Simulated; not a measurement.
GaF:

```
Ga F
1.0
     0.00000    2.57696    2.57696
     2.57696    0.00000    2.57696
     2.57696    2.57696    0.00000
Ga F
1 1
Cartesian
  1.2885 1.2885 1.2885
  0.0000 0.0000 0.0000
```

The cell was built by a generator and needn't be a form met in nature.

A run of the program on this cell left the log below. Logs are shortened: lines on timing, memory, paths and dates and some standing lists are left out, and cuts for length are marked.

```text
Warning: RAYON_NUM_THREADS=2 ignored (pool sized by the plan → 2); use --threads N
Engine: dft, aarch64-unknown-linux-gnu
Pseudopotentials: kind: paw
Pseudopotential: Ga, paw, valence charge 13, recommended cutoff 420 eV (normal), Ga.paw
Pseudopotential: F, paw, valence charge 7, recommended cutoff 420 eV (normal), F.paw
Functional definition: PBE
  parameter kappa = 0.804
  parameter beta = 0.06672455060314922
  exchange = pbe_x(kappa = kappa, mu = beta*pi^2/3)
  correlation = pbe_c(beta = beta)
Crystal: 2 atoms, lattice volume = 34.226 Å³
Basis set: ecut = 420 eV, 645 PW (Γ), exchange–correlation on 50×50×50 points (8 copies of the dense FFT grid, shifted against one another)
Bands: 14, of which v1, the nominal top of the filled ones, is band 10 counted from 1 (9 counted from 0)
Symmetry: 24 space group operations
Space group: F-43m (ITA 216), of the structure as read, at distance tolerance 3.2e-5 Å
k-points: 35 of 729 (time reversal used)
Non-local potential: Ga, projectors of the file, l = 0: 2, l = 1: 2, l = 2: 3, l = 3: 1
Non-local potential: F, projectors of the file, l = 0: 2, l = 1: 2, l = 2: 1
PAW form: soft (Blöchl's): semilocal exchange-correlation on the pseudo side does not see the compensation charge
PAW one-centre angular grid: Ga, 590 points (default); XC on 64 Gauss nodes
PAW one-centre angular grid: F, 110 points (default); XC on 64 Gauss nodes
Initial density: superposition of atomic densities (neutral atoms: chi_scale 0, normalization atom), corrected by the library's trained network
Initial wavefunctions: pseudopotential atomic-orbital guess
Functional: x = pbe(κ = 0.804, μ = 0.2195149727645171), c = pbe(β = 0.06672455060314922)
SCF iter   1: F=—  HF=-4590.983396 eV  |F-HF|=—  |Δ(HF+E_count)|=         —  Δρ=4.11e-3  dr2=4.43e-3  ethr=1.77e-3  ⟨swp⟩=5.6  Hψ=2514  notcnv=0
preconditioner: auto → none  [insulator: Δε(μ)=1.000 eV  Ē_g=17.700 eV  σ=0.013 eV  W_gap=1.00  n_scr=14 (ndim 8)  ℏωp=28.4 eV  f_vac=0.073  D(μ)=0.00/eV (n_scr^D=0)  ε∞_Penn≈3.6]
SCF iter   2: F=—  HF=-4590.985211 eV  |F-HF|=—  |Δ(HF+E_count)|=   1.82e-3  Δρ=2.78e-3  dr2=1.75e-3  ethr=2.22e-5  ⟨swp⟩=2.4  Hψ=1122  notcnv=0
SCF iter   3: F=—  HF=-4590.985801 eV  |F-HF|=—  |Δ(HF+E_count)|=   5.90e-4  Δρ=1.60e-3  dr2=6.43e-4  ethr=8.73e-6  ⟨swp⟩=2.0  Hψ=980  notcnv=0
SCF iter   4: F=—  HF=-4590.985985 eV  |F-HF|=—  |Δ(HF+E_count)|=   1.83e-4  Δρ=1.51e-4  dr2=7.29e-6  ethr=3.21e-6  ⟨swp⟩=2.0  Hψ=767  notcnv=0
SCF iter   5: F=—  HF=-4590.985983 eV  |F-HF|=—  |Δ(HF+E_count)|=   1.73e-6  Δρ=9.27e-5  dr2=1.64e-6  ethr=3.65e-8  ⟨swp⟩=2.0  Hψ=805  notcnv=0
SCF iter   6: F=—  HF=-4590.985982 eV  |F-HF|=—  |Δ(HF+E_count)|=   9.39e-7  Δρ=4.74e-5  dr2=4.33e-7  ethr=8.18e-9  ⟨swp⟩=2.0  Hψ=665  notcnv=0
SCF iter   7: F=-4590.985982 eV  HF=-4590.985982 eV  |F-HF|=1.44e-9  |Δ(HF+E_count)|=   2.43e-7  Δρ=3.04e-6  dr2=2.05e-9  ethr=5.00e-10  ⟨swp⟩=2.9  Hψ=1947  notcnv=0
SCF 1 converged in 7 iterations: F = -4590.985982 eV  dr2 = 2.05e-9
  greatest PAW one-centre occupation: 0.996 electrons in one spin orbital (limit 2), on the Ga atom at site 0 (counted from 0), in its partial waves of l = 2
SCF converged after 7 iterations
Free energy (F): -4590.985982 eV
Harris-Foulkes:  -4590.985982 eV  (|F-HF|=1.44e-9)
Internal energy: -4590.985982 eV  (E = F + TS)
E sigma→0 (E₀):  -4590.985982 eV
Fermi energy:    6.625005 eV
--- Per-component energies (eV) ---
  E_band       = -112.648598
  E_kinetic    = 322.155560
  E_local      = -2646.883627  (includes V_loc(G=0)·N_el)
  E_nonlocal   = 493.922560
  E_hartree    = 1172.312538
  E_xc         = -150.130302
  E_vxc        = -161.200797  (∫ρ·V_xc dr)
  E_paw        = -2182.213427  (= ΣΔE_a)
  E_vpaw       = -465.271865  (= ΣTr[D̂ρ^β])
  E_aug_tail   = 0.002147  (compensation charges beyond the density's cutoff)
  E_ewald      = -1600.151432
  E_smearing   = -0.000000  (= −TS)
  E_closure    = -0.000000  (closes the sum)
  Σ components = -4590.985982   (vs F -4590.985982, Δ=0.00e0)
--- Forces (eV/Å), atoms counted from 1 ---
  atom   1  Ga     0.00000000    -0.00000000     0.00000000
  atom   2  F     -0.00000000     0.00000000    -0.00000000
  max |Σ_I F_I| component: 5.55e-17 eV/Å
--- Stress (GPa, compression-positive) ---
       14.480131      -0.000000      -0.000000
       -0.000000      14.480131       0.000000
        0.000000      -0.000000      14.480131
  P = ⅓ Tr σ = 14.4801 GPa (144.801 kbar)
--- Band table (eV; the first three rows and the last of 35) ---
  k-point 0: bands = ["-18.3397", "-8.3750", "-8.3750", "-8.3750", "-8.2848", "-8.2848", "0.5443", "0.5443", "0.5443", "0.7496", "12.8062", "12.8062", "12.8062", "17.3819"]
  k-point 1: bands = ["-18.3266", "-8.3698", "-8.3698", "-8.3623", "-8.2850", "-8.2850", "-0.2212", "0.5155", "0.5155", "1.6234", "11.8954", "12.8205", "12.8205", "18.0726"]
  k-point 2: bands = ["-18.2933", "-8.3588", "-8.3588", "-8.3266", "-8.2833", "-8.2833", "-0.9383", "0.4443", "0.4443", "2.6526", "10.3099", "12.8197", "12.8197", "17.7007"]
  k-point 34: bands = ["-18.1944", "-8.3276", "-8.3196", "-8.2802", "-8.2757", "-8.2053", "-1.4243", "-0.3992", "-0.1586", "5.9892", "8.2628", "10.1668", "11.3624", "16.0005"]
```

Q: What input gives this log?

A: Single point with PBE, no spin polarisation. The files as run (others can give the same):

input.yaml
```yaml
crystal:
  lattice:
    - [0.0, 2.57696028, 2.57696028]
    - [2.57696028, 0.0, 2.57696028]
    - [2.57696028, 2.57696028, 0.0]
  atoms:
    - { symbol: Ga, position: [0.25, 0.25, 0.25] }
    - { symbol: F, position: [0.0, 0.0, 0.0] }
hamiltonian:
  xc: pbe
  pseudopotentials: { kind: paw }
kpoints:
  mp_grid: { grid: [9, 9, 9] }
scf:
  occupations: { method: gaussian, width: 0.013 }
output:
  forces: true
  stress: true
  eigenvalues: true
```

Potentials or basis: built-in PAW.
Run with:
```sh
$ dft run input.yaml --threads 2 --pin off --max-ram 5632MiB --backend cpu --events-out ev --progress --plain --runs-dir out
```

Caveat: odd divisions of the mesh miss points on the zone boundary, where band edges often lie, so the gap on the mesh can be too wide; the pressure holds a Pulay correction of +0.4 GPa for the finite cutoff.

Timing: a run of the PBE single point behind this (2 atoms in its input) took 0.92 s of wall time on 2 threads of Arm Neoverse V2, with a peak memory of 0.29 GiB. The host was shared, so the time is rough. The program was a development build.
